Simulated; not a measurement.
Computed with DFT PBE, scalar-relativistic, plane waves, PAW. All cells share a 420 eV cutoff and Γ-centred k meshes spaced about 0.3 Å⁻¹ or finer (0.25 for metals, 2π included). No spin polarisation.

All energies are static (0 K, no zero-point motion).

Compare these two cells of Ta2Al5, each relaxed at this level.

A.

```yaml
crystal:
  lattice:
    - [3.59432, -5.90140, 0.00000]
    - [3.59432, 5.90140, 0.00000]
    - [0.00000, 0.00000, 2.86016]
  atoms:
    - { symbol: Ta, position: [0.71116, 0.28884, 0.50000] }
    - { symbol: Ta, position: [0.28884, 0.71116, 0.50000] }
    - { symbol: Al, position: [0.30342, 0.06842, 0.00000] }
    - { symbol: Al, position: [0.69658, 0.93158, 0.00000] }
    - { symbol: Al, position: [0.93158, 0.69658, 0.00000] }
    - { symbol: Al, position: [0.06842, 0.30342, 0.00000] }
    - { symbol: Al, position: [0.50000, 0.50000, 0.00000] }
```

B.

```yaml
crystal:
  lattice:
    - [4.91696, -2.81634, 0.00000]
    - [4.91696, 2.81634, 0.00000]
    - [-1.66310, 0.00000, 4.63609]
  atoms:
    - { symbol: Ta, position: [0.24202, 0.24202, 0.97234] }
    - { symbol: Ta, position: [0.75797, 0.75797, 0.02766] }
    - { symbol: Al, position: [0.00000, 0.00000, 0.50000] }
    - { symbol: Al, position: [0.73953, 0.26047, 0.00000] }
    - { symbol: Al, position: [0.26047, 0.73953, 0.00000] }
    - { symbol: Al, position: [0.50000, 0.00000, 0.50000] }
    - { symbol: Al, position: [0.00000, 0.50000, 0.50000] }
```

Question: Which is lower in energy, and by how much?

Answer: A is lower, by 56 meV/atom. A has space group Cmmm (No. 65), 17.3 Å³/atom and no gap on its mesh; B has space group C2/m (No. 12), 18.3 Å³/atom and no gap. Counting all near atoms (those within 1.25 times the shortest distance at each site; a plus sign parts nearer from farther groups; a slash parts the counts of unlike sites), A has Ta 12, Al 10/9+1 and B has Ta 11, Al 10. The denser one is the lower, and pressure would at first widen the difference. In A, around Ta lie 10 Al at 2.81–2.89 Å, 2 Ta at 2.86 Å and 2 Ta at 3.71 Å; Al on a site of symmetry m has 5 Al at 2.65–2.86 Å, 4 Ta at 2.81–2.89 Å and 1 Al at 3.26 Å; around Al on a site of symmetry mmm lie 4 Al at 2.65 Å, 2 Al at 2.86 Å and 4 Ta at 2.87 Å. In B, around Ta lie 9 Al at 2.71–2.93 Å and 2 Ta at 2.83 Å; around Al on a site of symmetry 2/m lie 2 Ta at 2.71 Å and 8 Al at 2.83–2.87 Å; around Al on a site of symmetry 2 lie 6 Al at 2.70–2.93 Å and 4 Ta at 2.84 Å; 1 more site not described. Both come from trial cells of a structure search, whose lowest cell (P2/m, 17.0 Å³/atom) lies 33 meV/atom below the lower of the two.

These runs have no spin–orbit coupling, which can matter for Ta. With atoms moved at random, A (by 33 meV/atom) fell into a lower structure. B had no clear such test and can be a saddle point. Some structure types and database cells were kept out of the candidates from the start, so a known form may be missing.

Wall time of the runs, where recorded: PBE cell relaxation (3 runs, 7 atoms), 3.1 to 4.7 min each on one thread; PBE phonon run, 13 min on 3 threads. They ran on Arm Neoverse N1. Launch command of the longest: `dft run input.yaml --threads 3 --pin off --max-ram 7680MiB --backend cpu --events-out ev --progress --plain --runs-dir out`. The times give a sense of scale, and aren't a controlled comparison. The hosts were shared, so the times are rough. The program was a development build.
